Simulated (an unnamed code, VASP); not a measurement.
# In5GaAsP5 in two plane-wave programs, part 2 of 2

Aim: how closely do two programs agree when they are given the same cell, functional and k mesh? The cell is taken from a series of runs on this material, whose earlier steps may have relaxed, scaled, displaced or heated it; both programs get it as it stands.

VASP 6.6.1 and the unnamed code.

So far. Step 2 (VASP: single point, PBEsol, spin-orbit coupling): The run ends at a pressure of -0.08 GPa, with forces up to 0.022 eV/Å.

## 3. The unnamed code: single point, PBEsol, spin-orbit coupling

Level of this step: the unnamed code beside VASP: Kohn-Sham DFT, plane waves, PBEsol, spin-orbit coupling (unnamed code).

The unnamed code runs on its PAW fully relativistic soft_1 files.

The same cell, functional, mesh and smearing now go to the unnamed code, which takes its cutoff from its data sets.

input.yaml

```yaml
crystal:
  lattice:
    - [4.1332598782, 0.0, 0.0]
    - [0.0, 4.1253048562, 0.0]
    - [0.0, 0.0, 17.5367592594]
  atoms:
    - { symbol: In, position: [0.0, 0.0, 0.0409443277] }
    - { symbol: P, position: [0.5, 0.0, 0.1251862792] }
    - { symbol: In, position: [0.5, 0.5, 0.2098120849] }
    - { symbol: P, position: [0.0, 0.5, 0.2940255058] }
    - { symbol: In, position: [0.0, 0.0, 0.378538387] }
    - { symbol: P, position: [0.5, 0.0, 0.4627472475] }
    - { symbol: In, position: [0.5, 0.5, 0.5472457918] }
    - { symbol: P, position: [0.0, 0.5, 0.6314348115] }
    - { symbol: In, position: [0.0, 0.0, 0.7158660317] }
    - { symbol: P, position: [0.5, 0.0, 0.8007035066] }
    - { symbol: Ga, position: [0.5, 0.5, 0.8727902691] }
    - { symbol: As, position: [0.0, 0.5, 0.9499982473] }
kpoints:
  mp_grid: { grid: [6, 6, 2] }
  band_path:
    path:
      - [0.0, 0.0, 0.0]
      - [0.5, 0.0, 0.0]
      - [0.5, 0.5, 0.0]
      - [0.0, 0.5, 0.0]
      - [0.0, 0.0, 0.5]
      - [0.5, 0.0, 0.5]
      - [0.5, 0.5, 0.5]
      - [0.0, 0.5, 0.5]
    npoints: 1
hamiltonian:
  xc: pbesol
  pseudopotentials: { kind: paw_fr, paw: { folder: soft_1 }, xc_functional: pbe }
scf:
  occupations: { method: fermi_dirac, width: 0.02 }
  n_extra_bands: 16
magnetization:
  noncollinear: true
  spin_orbit: true
output:
  eigenvalues: true
  write_density: true
  write_potential: true
  elf: true
  volumetric_format: npy
```

On the command line:

```sh
dft run input.yaml --threads 3 --pin off --max-ram 92160MiB --backend cuda --events-out ev --progress --plain --runs-dir out --devices 1 --max-vram 13GiB
```

Numbers of over 12 decimals in the logs are rounded to 6 here.

Output:

```text
scf.n_extra_bands = 16 over 118 filled bands (N_el = 118.0): the run solves 134 bands
GPUs: using 1 of 1 available (devices: 1).
Engine: dft, x86_64-unknown-linux-gnu
Pseudopotentials: kind: paw_fr
Pseudopotential: In, paw, valence charge 13, recommended cutoff 420 eV (normal), soft_1/In.paw
Pseudopotential: P, paw, valence charge 5, recommended cutoff 420 eV (normal), soft_1/P.paw
Pseudopotential: Ga, paw, valence charge 13, recommended cutoff 420 eV (normal), soft_1/Ga.paw
Pseudopotential: As, paw, valence charge 15, recommended cutoff 420 eV (normal), soft_1/As.paw
Functional definition: PBEsol
  exchange = pbesol_x
  correlation = pbesol_c
non-collinear run that drives no moment, with spin-orbit: no starting moment large enough to seed its density (crystal.atoms[].spin), no starting occupations that ask for one, no magnetisation constraint and no magnetic field, so the semilocal B_xc is pinned to zero
device memory: the entry about to start is reckoned to put 8.7 GiB on a device that reports 61.3 GiB free (of which the cap on the GPU budget leaves the run 13.0 GiB)
GPU FFT provider: cuFFT
GPU libraries: cuBLAS 13.8.2, cuFFT 12.4.0, cuSOLVER 12.3.4
Crystal: 12 atoms, lattice volume = 299.019 Å³
Basis set: ecut = 420 eV, 5803 PW (Γ)
Bands: 134, of which v1, the nominal top of the filled ones, is band 118 counted from 1 (117 counted from 0)
Symmetry: 4 space group operations + 4 with time reversal
Magnetic group: BNS 25.58 (UNI 156), of the structure as read, at distance tolerance 6.7e-5 Å
k-points: 32 of 72
Projection manifold: j_resolved (fully-relativistic pseudo-atomic orbitals)
Non-local potential: In, projectors of the file, resolved by j, l = 0: 2, l = 1: 4, l = 2: 4, l = 3: 2
Non-local potential: P, projectors of the file, resolved by j, l = 0: 2, l = 1: 4, l = 2: 2
Non-local potential: Ga, projectors of the file, resolved by j, l = 0: 2, l = 1: 4, l = 2: 6, l = 3: 2
Non-local potential: As, projectors of the file, resolved by j, l = 0: 2, l = 1: 4, l = 2: 6, l = 3: 2
PAW form: soft (Blöchl's): semilocal exchange-correlation on the pseudo side does not see the compensation charge
PAW frozen core: In, regenerated for the run's functional, and the local potential with it (the file was generated under x = pbe(κ = 0.804, μ = 0.219515), c = pbe(β = 0.066725))
PAW frozen core: P, regenerated for the run's functional, and the local potential with it (the file was generated under x = pbe(κ = 0.804, μ = 0.219515), c = pbe(β = 0.066725))
PAW frozen core: Ga, regenerated for the run's functional, and the local potential with it (the file was generated under x = pbe(κ = 0.804, μ = 0.219515), c = pbe(β = 0.066725))
PAW frozen core: As, regenerated for the run's functional, and the local potential with it (the file was generated under x = pbe(κ = 0.804, μ = 0.219515), c = pbe(β = 0.066725))
PAW one-centre angular grid: In, 590 points (default); XC on 64 Gauss nodes
PAW one-centre angular grid: P, 110 points (default); XC on 64 Gauss nodes
PAW one-centre angular grid: Ga, 590 points (default); XC on 64 Gauss nodes
PAW one-centre angular grid: As, 590 points (default); XC on 96 Gauss nodes
Initial density: superposition of atomic densities (chi_scale 0.1, normalization cell, long waves kept (reshape's long-wave potential 0.66 eV rms))
Initial wavefunctions: pseudopotential atomic-orbital guess
GPU buffer pool allocated for 108000 grid points (all kernels)
GPU transforms: local potential and band sums: pruned to the plane-wave sphere, on 27×27×120
Functional: x = pbesol(κ = 0.804, μ = 0.123457), c = pbesol(β = 0.046)
SCF iter   1: F=—  HF=-39897.631818 eV  |F-HF|=—  |Δ(HF+E_count)|=         —  Δρ=3.45e-2  dr2=7.68e0  dr2_m=0.00e0 (ungated)  ethr=3.10e-3  |M|=0.00e0 ∫|m|=0.00e0 μB  |m|>n=0.0e0 m-floor=0.0e0 τ_xc=0.0e0  β_m=0.30  ⟨swp⟩=7.7  Hψ=23204  notcnv=0  defer=17
preconditioner: auto → Resta (q_TF=auto, 2.337 Å⁻¹)  ε∞=4.2  [insulator: Δε(μ)=0.441 eV  Ē_g=12.491 eV  σ=0.020 eV  W_gap=0.86  n_scr=68 (ndim 8)  ℏωp=22.3 eV  f_vac=0.000  D(μ)=1.25/eV (n_scr^D=4)  ε∞_Penn≈4.2]
spin=Noncollinear: Resta preconditioning applied to the charge; magnetization (m_x, m_y, m_z) channels mix plain (no charge-response kernel on spin).
SCF iter   2: F=—  HF=-39896.548830 eV  |F-HF|=—  |Δ(HF+E_count)|=    1.08e0  Δρ=2.49e-2  dr2=2.40e0  dr2_m=0.00e0 (ungated)  ethr=3.10e-3  |M|=0.00e0 ∫|m|=0.00e0 μB  |m|>n=0.0e0 m-floor=0.0e0 τ_xc=0.0e0  β_m=0.52  ⟨swp⟩=2.8  Hψ=5419  notcnv=0  defer=268
SCF iter   3: F=—  HF=-39896.041544 eV  |F-HF|=—  |Δ(HF+E_count)|=   5.07e-1  Δρ=7.93e-3  dr2=1.88e-1  dr2_m=0.00e0 (ungated)  ethr=2.04e-3  |M|=0.00e0 ∫|m|=0.00e0 μB  |m|>n=0.0e0 m-floor=0.0e0 τ_xc=0.0e0  β_m=0.65  ⟨swp⟩=3.1  Hψ=6299  notcnv=0  defer=312
[...]
SCF iter   6: F=—  HF=-39896.021262 eV  |F-HF|=—  |Δ(HF+E_count)|=   1.19e-3  Δρ=3.59e-4  dr2=5.14e-4  dr2_m=0.00e0 (ungated)  ethr=2.58e-6  |M|=0.00e0 ∫|m|=0.00e0 μB  |m|>n=0.0e0 m-floor=0.0e0 τ_xc=0.0e0  β_m=0.74  ⟨swp⟩=2.0  Hψ=7565  notcnv=0  defer=312
SCF iter   7: F=—  HF=-39896.021459 eV  |F-HF|=—  |Δ(HF+E_count)|=   1.97e-4  Δρ=1.14e-4  dr2=4.12e-5  dr2_m=0.00e0 (ungated)  ethr=4.36e-7  |M|=0.00e0 ∫|m|=0.00e0 μB  |m|>n=0.0e0 m-floor=0.0e0 τ_xc=0.0e0  β_m=0.70  ⟨swp⟩=2.0  Hψ=7754  notcnv=0  defer=312
SCF iter   8: F=—  HF=-39896.021651 eV  |F-HF|=—  |Δ(HF+E_count)|=   1.92e-4  Δρ=3.32e-5  dr2=3.45e-6  dr2_m=0.00e0 (ungated)  ethr=3.49e-8  |M|=0.00e0 ∫|m|=0.00e0 μB  |m|>n=0.0e0 m-floor=0.0e0 τ_xc=0.0e0  β_m=0.75  ⟨swp⟩=2.1  Hψ=8061  notcnv=0  defer=312
SCF iter   9: F=—  HF=-39896.021656 eV  |F-HF|=—  |Δ(HF+E_count)|=   4.79e-6  Δρ=1.22e-5  dr2=7.02e-7  dr2_m=0.00e0 (ungated)  ethr=2.93e-9  |M|=0.00e0 ∫|m|=0.00e0 μB  |m|>n=0.0e0 m-floor=0.0e0 τ_xc=0.0e0  β_m=0.83  ⟨swp⟩=2.6  Hψ=7794  notcnv=0  defer=312
SCF iter  10: F=—  HF=-39896.021656 eV  |F-HF|=—  |Δ(HF+E_count)|=   5.40e-7  Δρ=3.30e-6  dr2=1.76e-7  dr2_m=0.00e0 (ungated)  ethr=5.95e-10  |M|=0.00e0 ∫|m|=0.00e0 μB  |m|>n=0.0e0 m-floor=0.0e0 τ_xc=0.0e0  β_m=0.83  ⟨swp⟩=2.2  Hψ=7443  notcnv=0  defer=312
SCF iter  11: F=-39896.021657 eV  HF=-39896.021657 eV  |F-HF|=7.89e-9  |Δ(HF+E_count)|=   2.94e-8  Δρ=1.36e-6  dr2=1.70e-8  dr2_m=0.00e0 (ungated)  ethr=8.47e-11  |M|=0.00e0 ∫|m|=0.00e0 μB  |m|>n=0.0e0 m-floor=0.0e0 τ_xc=0.0e0  ⟨swp⟩=13.8  Hψ=19350  notcnv=0
SCF 1 converged in 11 iterations: F = -39896.021657 eV  dr2 = 1.70e-8
  greatest PAW one-centre occupation: 0.999 electrons in one spin orbital (limit 2), on the As atom at site 11 (counted from 0), in its partial waves of l = 2
device memory: the entry about to start is reckoned to put 5.0 GiB on a device that reports 45.8 GiB free (of which the cap on the GPU budget leaves the run 13.0 GiB)
NSCF: frozen V_eff on 8 k-points
SCF converged after 11 iterations
Magnetization: |M| = 0.0000 μB,  M = (+0.0000, +0.0000, +0.0000) μB
Absolute magnetization: 0.0000 μB (∫|m|)
  site 0: m = (+0.0000, +0.0000, +0.0000) μB, |m| = 0.0000 μB  (R = 1.05 Å)
  site 1: m = (+0.0000, +0.0000, +0.0000) μB, |m| = 0.0000 μB  (R = 1.05 Å)
  site 2: m = (+0.0000, +0.0000, +0.0000) μB, |m| = 0.0000 μB  (R = 1.05 Å)
  site 3: m = (+0.0000, +0.0000, +0.0000) μB, |m| = 0.0000 μB  (R = 1.05 Å)
  site 4: m = (+0.0000, +0.0000, +0.0000) μB, |m| = 0.0000 μB  (R = 1.05 Å)
  site 5: m = (+0.0000, +0.0000, +0.0000) μB, |m| = 0.0000 μB  (R = 1.05 Å)
  site 6: m = (+0.0000, +0.0000, +0.0000) μB, |m| = 0.0000 μB  (R = 1.05 Å)
  site 7: m = (+0.0000, +0.0000, +0.0000) μB, |m| = 0.0000 μB  (R = 1.05 Å)
  site 8: m = (+0.0000, +0.0000, +0.0000) μB, |m| = 0.0000 μB  (R = 1.05 Å)
  site 9: m = (+0.0000, +0.0000, +0.0000) μB, |m| = 0.0000 μB  (R = 1.00 Å)
  site 10: m = (+0.0000, +0.0000, +0.0000) μB, |m| = 0.0000 μB  (R = 1.00 Å)
  site 11: m = (+0.0000, +0.0000, +0.0000) μB, |m| = 0.0000 μB  (R = 1.02 Å)
Free energy (F): -39896.021657 eV
Harris-Foulkes:  -39896.021657 eV  (|F-HF|=7.89e-9)
Internal energy: -39896.021656 eV  (E = F + TS)
E sigma→0 (E₀):  -39896.021656 eV
Entropy (-TS):   -0.000001 eV (-0.000 meV/atom)
Fermi energy:    7.267739 eV
--- Per-component energies (eV) ---
  E_band       = -603.865982
  E_kinetic    = 1647.131892
  E_local      = -11927.096585  (includes V_loc(G=0)·N_el)
  E_nonlocal   = 1323.037911
  E_hartree    = 5592.775482
  E_xc         = -1199.719643
  E_vxc        = -880.567499  (∫ρ·V_xc dr)
  E_paw        = -27344.495289  (= ΣΔE_a)
  E_vpaw       = -1951.923555  (= ΣTr[D̂ρ^β])
  E_aug_tail   = 0.000453  (compensation charges beyond the density's cutoff)
  E_ewald      = -7990.916007
  E_core_change = 3.260130  (= ΣΔE_core)
  E_smearing   = -0.000001  (= −TS)
  E_closure    = 0.000000  (closes the sum)
  Σ components = -39896.021657   (vs F -39896.021657, Δ=0.00e0)
--- Band table (eV; the first three rows and the last of 32) ---
  k-point 0: bands = [... 114 lower, 6.9953, 6.9953, 7.0679, 7.0679, 7.4670, 7.4670, 8.5091, 8.5091, ... 12 higher]
  k-point 1: bands = [... 114 lower, 6.7556, 6.7556, 6.8796, 6.8796, 8.2570, 8.2570, 8.4283, 8.4283, ... 12 higher]
  k-point 2: bands = [... 114 lower, 6.3986, 6.4712, 6.8605, 6.8765, 8.6385, 8.6489, 8.8504, 8.8699, ... 12 higher]
  k-point 31: bands = [... 114 lower, 4.5010, 4.5010, 4.5442, 4.5442, 8.8838, 8.8838, 8.9956, 8.9956, ... 12 higher]
```

Run time: 14 s. Hardware: 1 × NVIDIA H100 80GB HBM3 (shared by up to 6 runs) with 3 threads of AMD EPYC 7R13 (Zen 3), shared host; peak memory 2.1 GiB.

The column dr2 measures how far the density is from self-consistency, as an energy; F and HF (Harris–Foulkes) agree once it is small.

## 4. Comparison

Known differences besides the potentials themselves: spin-orbit coupling enters by fully relativistic files in the unnamed code and inside the spheres in VASP; the data sets hold 118 valence electrons in the unnamed code (on its PAW fully relativistic soft_1 files) and 108 in VASP; the cutoff is 420 eV in the unnamed code and 400 eV in VASP; the unnamed code makes its cores anew for this functional, VASP keeps those of its PBE data sets. Total energies have different zeros and are not compared.

The two programs side by side:

```tsv
quantity	unnamed code	VASP	difference
gap on the k mesh (eV)	0.399	0.400	-0.001
```

A gap on the mesh is an upper bound, since the band edges may lie between its points.

## 5. Results

| Item | Value |
| --- | --- |
| difference in gap on the k mesh (single point, PBEsol, spin-orbit coupling) | -7.0e-4 eV |

**Reading.** The difference in gap on the k mesh is -7.0e-4 eV (single point, PBEsol, spin-orbit coupling), within the 0.08 eV picked in this series as the mark of a large difference. The data sets hold unlike numbers of valence electrons (118 in the unnamed code and 108 in VASP), so part of the differences may come from the potentials. Such differences can come from data sets, numerical settings and the points named under the comparisons, not from the functional's error against experiment.

[Lines on the potential files, build, host, timing and source positions are cut from VASP's logs without a mark.]

[Logs are printed without paths, hosts, clocks, repeated set-up lines and the standing remarks that a program may print on its own settings, such as how far it seeks lower states.]

[Hosts, paths, dates, database ids (printed as entryN), source tags and the programs' standing remarks are cut or masked in the printed files.]

[VASP runs that did not converge can be left out without a line of their own.]
